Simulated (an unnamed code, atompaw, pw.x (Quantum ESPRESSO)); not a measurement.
**aluminium (Al): does the PAW (atompaw) potential hold in the solid?**

```
Element                 : Al (Z = 13)
Generator               : atompaw 4.2.0.5
Type                    : PAW
Functional              : PBE
Relativity              : scalar-relativistic
Frozen core             : [Ne]
Valence charge          : 3
Reference configuration : 3s2 3p1
Partial waves           : 3s (bound): rc 2.40 bohr; 3s channel at 0.6 Ry: rc 1.98 bohr; 3p (bound): rc 2.40 bohr; 3p channel at 1.05 Ry: rc 2.40 bohr; 3d channel at 0.25 Ry: rc 2.30 bohr
Local potential         : vpsmatchnc scheme with l = 3 at 0 Ry, radius 2.30 bohr
Core correction         : smooth core density matched at 1.75 bohr
Augmentation charge     : besselshape compensation charge, radius 1.85 bohr; PAW radius 2.40 bohr; waves and projectors: custom polynom2 7 10 vanderbiltortho
```

Atomic tests: cutoffs needed: 8 Ry and 12 Ry (the cutoffs (Ry, on a coarse ladder) from which the occupation-weighted sum of valence levels, in a spherical-Bessel basis at the reference potential, stays within 10 and 1 mRy of its value at 400 Ry); ghost test: no extra level below or beside the all-electron valence levels (s, p, d, f tested) (spherical-Bessel basis up to 400 Ry, 20 bohr box); lowest eigenvalue of the overlap operator: 0.49 (s channel).

Crystal test: fcc Al in pw.x 7.5, no spin, 14³ k-points, Fermi–Dirac smearing 0.01 Ry, cutoffs 40/400 Ry. The reference is all-electron LAPW (unnamed code) with the same functional, mesh and smearing; V0 and B0 come from Birch–Murnaghan fits to the pressures at five volumes. Errors are pseudo minus all-electron; Δ is the rms difference of the E(V) curves that follow from these fits, minima aligned, over ±6 % about the mean V0. Mesh and smearing are coarse, so the numbers serve the comparison and aren't converged zero-temperature values; the lattice is a test structure that the element need not adopt.

All-electron: a0 = 4.040 Å (V0 = 16.49 Å³/atom), B0 = 76.6 GPa.

Task: How far does the potential miss the all-electron equation of state?

Result: mean pressure error (GPa): +1.28; a0 (Å): 4.063; a0 error (%): +0.55; B0 error (%): -1.7; Δ (meV/atom): 4.5. This is a poor potential for the solid.

```
V (Å³/atom)  P all-electron (GPa)  P pseudo (GPa)
     15.701                  4.22            5.75
     16.114                  1.87            3.26
     16.527                 -0.17            1.10
     16.940                 -1.94           -0.78
     17.353                 -3.46           -2.41
```

Task: At the middle volume, how do free energy and pressure move when the wave cutoff is lowered (ecutrho held at 400 Ry)?

Result:

```
cutoff (Ry)  shift of F (meV/atom)  shift of P (GPa)
         18                   +6.3             -0.02
         24                   +1.2             -0.02
         32                   +0.3             +0.00
```

The run at the middle volume (104 k-points, 7 iterations) took about 32 s on one core of a shared host (Intel(R) Xeon(R) Processor @ 2.50GHz, 64 threads, 189 GiB, load 59).
